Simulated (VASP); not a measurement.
# PbS2 (R3m) in VASP: notebook

One crystal, PbS2, is run at these levels: PBE+D3(BJ); tasks: single point, relaxation of cell and atoms.

Program: VASP 6.6.1. These are calculated values, not measurements. Logs are shortened: lines on timing, memory, paths and dates and some standing lists are left out, and cuts for length are marked.

### 1 The structure

The structure is trigonal, space group R3m (No. 160). The conventional cell has a = 3.836 Å, b = 3.836 Å, c = 15.984 Å, α = 90.00°, β = 90.00°, γ = 120.00°. Pb (site symmetry 3m) has 6 S at 2.77 to 2.82 Å as nearest neighbours. Around S (site symmetry 3m) lie 3 Pb at 2.82 Å and 3 S at 2.93 Å. S (site symmetry 3m) has 3 Pb at 2.77 Å and 3 S at 2.93 Å as nearest neighbours.

The cell was built by a generator and needn't be a form met in nature.

### 2 Single point, PBE+D3(BJ)

Contents of INCAR:

```
PREC     = Accurate       # precision mode
ENCUT    = 520            # plane-wave cutoff, eV
EDIFF    = 1E-6           # SCF threshold, eV
ISMEAR   = -1             # smearing method
SIGMA    = 0.02           # smearing width, eV
LREAL    = F              # projectors in reciprocal space
LASPH    = T              # aspherical terms in the spheres
NELM     = 100            # most SCF steps
ALGO     = Fast           # electronic algorithm
ISIF     = 2              # what is computed and relaxed
LWAVE    = F              # write WAVECAR
LCHARG   = F              # write CHGCAR
GGA      = PE             # functional
IVDW     = 12             # dispersion correction
NBANDS   = 20             # bands
```

Contents of KPOINTS:

```
Automatic mesh
0
Gamma
  8 8 8
```

Contents of POSCAR:

```
PbS2
1.0
    1.9182286976      1.1074898549      5.3279889427
   -1.9182286976      1.1074898549      5.3279889427
    0.0000000000     -2.2149797099      5.3279889427
Pb S
1 2
Direct
   -0.0014853471     -0.0014853471     -0.0014853471
    0.4406751739      0.4406751739      0.4406751739
    0.2274768399      0.2274768399      0.2274768399
```

Potentials or basis: VASP PAW PBE potentials, release 64 (Pb_d, S).

Started as:

```bash
$ cat potpaw_PBE.64/Pb_d/POTCAR potpaw_PBE.64/S/POTCAR > POTCAR
$ mpirun -np 1 vasp_std > vasp.out
```

OUTCAR:

```text
PREC = Accurate
   ENCUT = 520
   EDIFF = 1E-6
   ISMEAR = -1
   LREAL = F
   LASPH = T
   NELM = 100
   ISIF = 2
   GGA = PE
   IVDW = 12
 IVDW          = 12

 ion  position               nearest neighbor table
   1  0.999  0.999  0.999-   3 2.77   3 2.77   3 2.77   2 2.82   2 2.82   2 2.82
   2  0.441  0.441  0.441-   1 2.82   1 2.82   1 2.82
   3  0.227  0.227  0.227-   1 2.77   1 2.77   1 2.77

  LATTYP: Found a trigonal (rhomboedric) cell.
 ALAT       =     5.7700607699
 COS(alpha) =     0.7789604492

  Lattice vectors:

 A1 = (   1.9182286976,   1.1074898549,   5.3279889427)
 A2 = (  -1.9182286976,   1.1074898549,   5.3279889427)
 A3 = (   0.0000000000,  -2.2149797099,   5.3279889427)

Analysis of symmetry for initial positions (statically):
=====================================================================
 Subroutine PRICEL returns:
 Original cell was already a primitive cell.

 Routine SETGRP: Setting up the symmetry group for a
 trigonal (rhombohedral) supercell.

 Subroutine GETGRP returns: Found  6 space group operations
 (whereof  6 operations were pure point group operations)
 out of a pool of 12 trial point group operations.

The static configuration has the point symmetry C_3v.

Analysis of symmetry for dynamics (positions and initial velocities):
=====================================================================
 Subroutine PRICEL returns:
 Original cell was already a primitive cell.

 Routine SETGRP: Setting up the symmetry group for a
 trigonal (rhombohedral) supercell.

 Subroutine GETGRP returns: Found  6 space group operations
 (whereof  6 operations were pure point group operations)
 out of a pool of 12 trial point group operations.

The dynamic configuration has the point symmetry C_3v.

 Subroutine INISYM returns: Found  6 space group operations
 (whereof  6 operations are pure point group operations),
 and found     1 'primitive' translations

----------------------------------------------------------------------------------------

                                     Primitive cell

  volume of cell :      67.9133

  direct lattice vectors                    reciprocal lattice vectors
     1.918228698  1.107489855  5.327988943     0.260657137  0.150490468  0.062562692
    -1.918228698  1.107489855  5.327988943    -0.260657137  0.150490468  0.062562692
     0.000000000 -2.214979710  5.327988943     0.000000000 -0.300980936  0.062562692

  length of vectors
     5.770060770  5.770060770  5.770060770     0.307414402  0.307414402  0.307414402

  position of ions in fractional coordinates (direct lattice)
     0.998514653  0.998514653  0.998514653
     0.440675174  0.440675174  0.440675174
     0.227476840  0.227476840  0.227476840

  ion indices of the primitive-cell ions
   primitive index   ion index
                 1           1
                 2           2
                 3           3

----------------------------------------------------------------------------------------

 KPOINTS: Automatic mesh

Automatic generation of k-mesh.
 Grid dimensions read from file:
 generate k-points for:    8    8    8

 Generating k-lattice:

  Cartesian coordinates                     Fractional coordinates (reciprocal lattice)
     0.032582142  0.018811309  0.007820337     0.125000000  0.000000000  0.000000000
    -0.032582142  0.018811309  0.007820337     0.000000000  0.125000000  0.000000000
     0.000000000 -0.037622617  0.007820337     0.000000000  0.000000000  0.125000000

  Length of vectors
     0.038426800  0.038426800  0.038426800

  Shift w.r.t. Gamma in fractional coordinates (k-lattice)
     0.000000000  0.000000000  0.000000000

 Subroutine IBZKPT returns following result:
 ===========================================

 Found     65 irreducible k-points:

 Following reciprocal coordinates:
            Coordinates               Weight
  0.000000  0.000000  0.000000      1.000000
  0.125000  0.000000  0.000000      6.000000
  0.250000  0.000000  0.000000      6.000000
  0.375000  0.000000  0.000000      6.000000
  0.500000  0.000000  0.000000      3.000000
  0.125000  0.125000  0.000000      6.000000
[... 16 lines left out ...]
  0.250000  0.125000  0.125000      6.000000
  0.375000  0.125000  0.125000      6.000000
 [... further k-points ...]
   k-points           NKPTS =     65   k-points in BZ     NKDIM =     65   number of bands    NBANDS=     20
   number of dos      NEDOS =    301   number of ions     NIONS =      3
   total plane-waves  NPLWV = 110592
   dimension x,y,z NGX =    48 NGY =   48 NGZ =   48
   dimension x,y,z NGXF=    96 NGYF=   96 NGZF=   96
   ions per type =               1   2
   NGX,Y,Z   is equivalent  to a cutoff of  13.83, 13.83, 13.83 a.u.
   NGXF,Y,Z  is equivalent  to a cutoff of  27.66, 27.66, 27.66 a.u.
 SYSTEM =  unknown system
   PREC   = accura    normal or accurate (medium, high low for compatibility)
   ISTART =      0    job   : 0-new  1-cont  2-samecut
   ICHARG =      2    charge: 1-file 2-atom 10-const
   ISPIN  =      1    spin polarized calculation?
   LNONCOLLINEAR =      F non collinear calculations
   LSORBIT =      F    spin-orbit coupling
   LASPH  =      T    aspherical Exc in radial PAW
   ENCUT  =  520.0 eV  38.22 Ry    6.18 a.u.  10.73 10.73 10.73*2*pi/ulx,y,z
   NELM   =    100;   NELMIN=  2; NELMDL= -5     # of ELM steps
   EDIFF  = 0.1E-05   stopping-criterion for ELM
   LREAL  =      F    real-space projection
   EDIFFG = 0.1E-04   stopping-criterion for IOM
   NSW    =      0    number of steps for IOM
   IBRION =     -1    ionic relax: 0-MD 1-quasi-New 2-CG
   NFREE  =      0    steps in history (QN), initial steepest desc. (CG)
   ISIF   =      2    stress and relaxation
   ISYM   =      2    0-nonsym 1-usesym 2-fastsym
   POTIM  = 0.5000    time-step for ionic-motion
   TEBEG  =    0.0;   TEEND  =   0.0 temperature during run
   PSTRESS=    0.0 pullay stress
   NELECT =      26.0000    total number of electrons
   NUPDOWN=      -1.0000    fix difference up-down
   EMIN   =  10.00;   EMAX   =-10.00  energy-range for DOS
   EFERMI =   0.00;   METHOD = LEGACY
   ISMEAR =    -1;   SIGMA  =   0.02  broadening in eV -4-tet -1-fermi 0-gaus
   EFERMI_NEDOS =   21; number of points for ismear=-14 and -15
   IALGO  =     68    algorithm
   IMIX   =      4    mixing-type and parameters
     AMIX     =   0.40;   BMIX     =  1.00
     AMIX_MAG =   1.60;   BMIX_MAG =  1.00
  volume/ion in A,a.u.               =      22.64       152.77
  Fermi-wavevector in a.u.,A,eV,Ry     =   1.188724  2.246363 19.225914  1.413065
  Thomas-Fermi vector in A             =   2.324847
   LORBIT       =      0    0 simple, 1 ext, 2 COOP (PROOUT), +10 PAW based schemes
   GGA     = PE    functional components
   LHFCALC =     F    Hartree Fock is set to
   AEXX    =    0.0000 exact exchange contribution
   IVDW    =    12    specifies the selected vdW correction
   LEPSILON=     F    determine dielectric tensor
   LRPA    =     F    only Hartree local field effects (RPA)
 non-spin polarized calculation
 RMM-DIIS sequential band-by-band and
  energy-cutoff  :      520.00
  volume of cell :       67.91
 maximum number of plane-waves:      1849
 NGX is ok and might be reduce to    48
   NGX = 21   NGY = 21   NGZ = 21

 number of electron      26.0000001 magnetization

 Free energy of the ion-electron system (eV)
  ---------------------------------------------------
  ext. energy  EPLUGINS =         0.00000000
  ---------------------------------------------------
  free energy    TOTEN  =       -11.25521175 eV

  energy without entropy =      -11.25368424  energy(sigma->0) =      -11.25444799

 E-fermi :   5.7841     XC(G=0): -10.0137

 val. band max:        5.7774979756   @ k =   0.5000   0.2500   0.1250
 cond. band min:       5.7892306535   @ k =  -0.3750   0.1250   0.1250
 fundamental gap:      0.0117326779
 Fermi energy:         5.7840684139

 k-point     1 :       0.0000    0.0000    0.0000
  band No.  band energies     occupation
      1     -10.9429      2.00000
      2     -10.9429      2.00000
      3     -10.8786      2.00000
      4     -10.8333      2.00000
      5     -10.8333      2.00000
      6      -8.5351      2.00000
[... 12 lines left out ...]
     19      14.0333      0.00000
     20      14.2265      0.00000

 k-point     2 :       0.1250    0.0000    0.0000
  band No.  band energies     occupation
      1     -10.9550      2.00000
      2     -10.9247      2.00000
      3     -10.8665      2.00000
      4     -10.8571      2.00000
      5     -10.8367      2.00000
      6      -8.3696      2.00000
[... 12 lines left out ...]
     19      14.5936      0.00000
     20      14.8936      0.00000

 k-point     3 :       0.2500    0.0000    0.0000
  band No.  band energies     occupation
      1     -10.9850      2.00000
      2     -10.9134      2.00000
      3     -10.8805      2.00000
      4     -10.8448      2.00000
      5     -10.8358      2.00000
      6      -7.9064      2.00000
[... 12 lines left out ...]
     19      14.4782      0.00000
     20      15.2357      0.00000

 k-point     4 :       0.3750    0.0000    0.0000
  band No.  band energies     occupation
      1     -11.0153      2.00000
      2     -10.9663      2.00000
      3     -10.8539      2.00000
      4     -10.8347      2.00000
      5     -10.8055      2.00000
      6      -7.2851      2.00000
[... 429 lines left out ...]
 k-point    23 :       0.2500    0.1250    0.1250
  band No.  band energies     occupation
      1     -10.9548      2.00000
      2     -10.9247      2.00000
      3     -10.8665      2.00000
      4     -10.8568      2.00000
      5     -10.8367      2.00000
      6      -8.2608      2.00000
[... 12 lines left out ...]
     19      14.0275      0.00000
     20      14.7053      0.00000

 k-point    24 :       0.3750    0.1250    0.1250
  band No.  band energies     occupation
      1     -10.9845      2.00000
      2     -10.9160      2.00000
      3     -10.8806      2.00000
      4     -10.8448      2.00000
      5     -10.8343      2.00000
      6      -7.7655      2.00000
[... 12 lines left out ...]
     19      14.0419      0.00000
     20      14.9269      0.00000

 [... further k-points ...]

------------------------ aborting loop because EDIFF is reached ----------------------------------------

 Edisp (eV)   -1.06470

 E8    (eV) :    -0.4511

  FORCE on cell =-STRESS in cart. coord.  units (eV):
  Direction    XX          YY          ZZ          XY          YZ          ZX
  --------------------------------------------------------------------------------------
  -------------------------------------------------------------------------------------
  Total      -0.01246    -0.01246    -0.01779     0.00000     0.00000     0.00000
  in kB      -0.29385    -0.29385    -0.41976     0.00000     0.00000     0.00000
  external pressure =       -0.34 kB  Pullay stress =        0.00 kB

 VOLUME and BASIS-vectors are now :
 -----------------------------------------------------------------------------
  energy-cutoff  :      520.00
  volume of cell :       67.91
      direct lattice vectors                 reciprocal lattice vectors
     1.918228698  1.107489855  5.327988943     0.260657137  0.150490468  0.062562692
    -1.918228698  1.107489855  5.327988943    -0.260657137  0.150490468  0.062562692
     0.000000000 -2.214979710  5.327988943     0.000000000 -0.300980936  0.062562692

 POSITION                                       TOTAL-FORCE (eV/Angst)
 -----------------------------------------------------------------------------------
      0.00000     -0.00000     15.96023         0.000000      0.000000     -0.000316
      0.00000     -0.00000      7.04374         0.000000      0.000000     -0.000040
      0.00000     -0.00000      3.63598         0.000000     -0.000000      0.000356
 -----------------------------------------------------------------------------------
    total drift:                                0.000000      0.000000      0.000184

  FREE ENERGIE OF THE ION-ELECTRON SYSTEM (eV)
  ---------------------------------------------------
  free  energy   TOTEN  =       -12.3199068990 eV

  energy  without entropy=      -12.3183793890  energy(sigma->0) =      -12.31914314
```

Wall time 2.6 min (1 thread of AMD EPYC 9R45 (Zen 5), shared host); peak memory 0.34 GiB.

Results:

- Free energy: -12.3199 eV
- Pressure: 0.0 GPa
- Band gap on the k mesh: none (metal or under the smearing width)
- Dispersion energy per atom: -0.355 eV

Levels at points of the mesh, in eV from the Fermi level:
```tsv
k point	band 10	band 11	band 12	band 13	band 14	band 15	band 16	band 17
(0.00, 0.00, 0.00)	-1.57	-1.25	-0.99	-0.99	-0.83	4.69	4.69	4.71
(0.50, 0.00, 0.00)	-2.69	-2.33	-2.20	-1.92	0.30	2.20	4.71	5.71
(0.50, 0.50, 0.00)	-3.25	-2.90	-2.03	-0.29	0.91	3.45	4.07	4.76
(0.50, 0.50, 0.50)	-1.96	-1.96	-0.40	-0.40	1.12	3.64	4.29	4.29
```

Caveat: pairwise dispersion overbinds metals, which lowers pressure and volume. The run has no spin-orbit coupling, so splittings on Pb are missing.

### 3 Relaxation of cell and atoms, PBE+D3(BJ)

This run uses another cell than the first one, of 20.51 Å³/atom, 0.906 times its volume.

Contents of INCAR:

```
  PREC = Accurate
  ENCUT = 600
  EDIFF = 1E-6
  ISMEAR = -1
  SIGMA = 0.02
  LREAL = F
  LASPH = T
  NELM = 100
  ALGO = Fast
  ISIF = 3
  LWAVE = F
  LCHARG = F
  GGA = PE
  IVDW = 12
  IBRION = 2
  NSW = 80
  EDIFFG = -0.005
```

Contents of KPOINTS:

```
regular mesh
0
Gamma
  8 8 8
```

Contents of POSCAR:

```
PbS2
1.0
    1.6901318750      0.9757980930      6.2179150000
   -1.6901318750      0.9757980930      6.2179150000
    0.0000000000     -1.9515961860      6.2179150000
Pb S
1 2
Direct
    0.0000000000      0.0000000000      0.0000000000
    0.4217985450      0.4217985450      0.4217985450
    0.2448681217      0.2448681217      0.2448681217
```

Potentials or basis: VASP PAW PBE potentials, release 64 (Pb_d, S).

Started as:

```bash
$ cat potpaw_PBE.64/Pb_d/POTCAR potpaw_PBE.64/S/POTCAR > POTCAR
$ mpirun -np 1 vasp_std > vasp.out
```

Run time: 64 min. Hardware: 1 thread of AMD EPYC 9R45 (Zen 5), shared host; peak memory 0.47 GiB.

It converged, with:

* Free energy: -12.3165 eV
* Relaxed volume: 22.63 Å³/atom
* Relaxed cell: a = 5.771 Å, b = 5.771 Å, c = 5.771 Å, α = 38.82°, β = 38.82°, γ = 38.82°
* Space group after relaxing (to 0.05 Å): R3m (No. 160)
* Energy gained by relaxing: 387.2 meV/atom
* Ionic steps: 30
* Pressure after relaxing: 0.0 GPa
* Band gap on the k mesh: none (metal or under the smearing width)
* Dispersion energy per atom: -0.355 eV

The path:
```csv
step,energy change (eV),largest force (eV/Å),pressure (GPa),volume (Å³)
1,0.0000,1.5460,19.22,61.53
2,-0.4929,1.0059,-6.51,86.00
3,-0.7610,0.4092,-0.80,74.69
4,-0.8721,0.2858,-0.29,74.79
5,-0.8773,0.4826,-0.09,74.78
6,-0.8774,0.5093,-0.04,74.78
7,-0.9004,0.4584,-0.55,74.74
8,-0.9625,0.3614,-1.80,74.55
9,-1.0784,0.2583,-2.99,73.85
10,-0.8203,0.2921,-0.76,71.04
11,-1.0816,0.2739,-2.50,73.38
12,-1.1006,0.2085,-1.94,72.14
13,-1.1110,0.1049,-1.06,70.52
14,-1.1255,0.1067,-0.83,70.00
15,-1.1550,0.0876,-0.07,68.44
16,-1.1199,0.2374,2.30,65.25
17,-1.1598,0.1177,0.42,67.67
18,-1.1598,0.1252,0.47,67.57
19,-1.1613,0.0475,0.05,67.96
20,-1.1613,0.0333,-0.06,68.03
21,-1.1613,0.0423,-0.08,68.01
22,-1.1613,0.0466,-0.03,67.99
23,-1.1613,0.0390,-0.04,68.00
24,-1.1614,0.0265,-0.02,67.97
25,-1.1614,0.0180,-0.01,67.94
26,-1.1615,0.0162,-0.01,67.90
27,-1.1615,0.0135,0.01,67.91
28,-1.1615,0.0143,0.00,67.91
29,-1.1615,0.0065,0.00,67.90
30,-1.1615,0.0018,0.00,67.90
```

Final structure:
```
Pb S
1.0
     1.91782    1.10725    5.32936
    -1.91782    1.10725    5.32936
     0.00000   -2.21451    5.32936
Pb S
1 2
Direct
  0.99854 0.99854 0.99854
  0.44064 0.44064 0.44064
  0.22749 0.22749 0.22749
```

Levels at points of the mesh, in eV from the Fermi level:
| k point | band 9 | band 10 | band 11 | band 12 | band 13 | band 14 | band 15 | band 16 | band 17 |
| --- | --- | --- | --- | --- | --- | --- | --- | --- | --- |
| (0.00, 0.00, 0.00) | -1.56 | -1.56 | -1.25 | -0.99 | -0.99 | -0.83 | 4.69 | 4.69 | 4.71 |
| (0.50, 0.00, 0.00) | -4.91 | -2.69 | -2.32 | -2.20 | -1.92 | 0.30 | 2.20 | 4.71 | 5.71 |
| (0.50, 0.50, 0.00) | -5.12 | -3.25 | -2.91 | -2.03 | -0.29 | 0.91 | 3.45 | 4.07 | 4.76 |
| (0.50, 0.50, 0.50) | -2.79 | -1.96 | -1.96 | -0.40 | -0.40 | 1.12 | 3.64 | 4.29 | 4.29 |

Caveat: pairwise dispersion overbinds metals, which lowers pressure and volume. The run has no spin-orbit coupling, so splittings on Pb are missing.
